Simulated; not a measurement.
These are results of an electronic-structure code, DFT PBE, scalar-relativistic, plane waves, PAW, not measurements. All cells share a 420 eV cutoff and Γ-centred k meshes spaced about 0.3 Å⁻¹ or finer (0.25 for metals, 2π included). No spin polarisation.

These are static total energies at zero pressure.

Compare these two cells of Mg5Te3, each relaxed at this level.

A.

```
Mg Te
1.0
     6.02255    0.00000    0.00000
     0.00000    6.02255    0.00000
     0.00000    0.00000    6.02255
Mg Te
5 3
Direct
  0.00000 0.50000 0.50000
  0.50000 0.00000 0.50000
  0.50000 0.50000 0.00000
  0.00000 0.00000 0.00000
  0.50000 0.50000 0.50000
  0.50000 0.00000 0.00000
  0.00000 0.50000 0.00000
  0.00000 0.00000 0.50000
```

B.

```
Mg Te
1.0
     4.11964    0.00000    0.00000
     0.00000    4.37105    0.00000
     0.00000    0.00000   11.23000
Mg Te
5 3
Direct
  0.00000 0.00000 0.50000
  0.00000 0.00000 0.00000
  0.50000 0.50000 0.00000
  0.00000 0.50000 0.73296
  0.00000 0.50000 0.26704
  0.50000 0.00000 0.80329
  0.50000 0.00000 0.19671
  0.50000 0.50000 0.50000
```

Question: Which would you expect to be lower, and how large is the difference?

Answer: They are level within the accuracy (2 meV/atom apart, with B the lower in these runs). A has space group Pm-3m (No. 221), 27.3 Å³/atom and no gap on its mesh; B has space group Pmmm (No. 47), 25.3 Å³/atom and no gap. Counting Te atoms around Mg (those within 1.25 times the shortest such distance or 1.15 times the sum of covalent radii, 1.27 where that leaves under three; the shortest distance is added where it exceeds 1.18 times the sum of covalent radii; a slash parts the counts of unlike sites), A has Mg 4/6/12 from 4.3 Å and B has Mg 4/6. In A, Mg on a site of symmetry 4/mmm has 2 Mg at 3.01 Å and 4 Te at 3.01 Å; Mg on a site of symmetry m-3m is surrounded by 6 Te at 3.01 Å; Te has 6 Mg at 3.01 Å; 1 more site not described. In B, around Mg on a site of symmetry mmm lie 4 Te at 3.00 Å and 4 Mg at 3.41 Å; Mg on a second site of symmetry mmm is surrounded by 4 Mg at 3.00 Å, 4 Te at 3.02 Å and 4 Mg at 3.71 Å; Te on a site of symmetry mm2 has 8 Mg at 3.02–3.11 Å; 3 more sites not described. Both come from trial cells of a structure search, whose lowest cell (P2_1/m, 28.0 Å³/atom) lies 107 meV/atom below the lower of the two.

For metals, differences of a few meV/atom aren't resolved. Spin–orbit coupling, which can matter for Te, is left out. Cells relaxed within their symmetry can be saddle points. Some structure types and database cells were kept out of the candidates from the start, so a known form may be missing.

Time and hardware: 3 of the runs behind this (PBE cell relaxation; inputs of 8 to 16 atoms) took 24 s to 2.6 min of wall time each, on 1 to 4 threads of Intel Xeon 6975P-C (Granite Rapids). Launch command of the longest: `dft run input.yaml --threads 1 --pin off --max-ram 2560MiB --backend cpu --events-out ev --progress --plain --runs-dir out`. The hosts were shared, so the times are rough. The program was a development build.
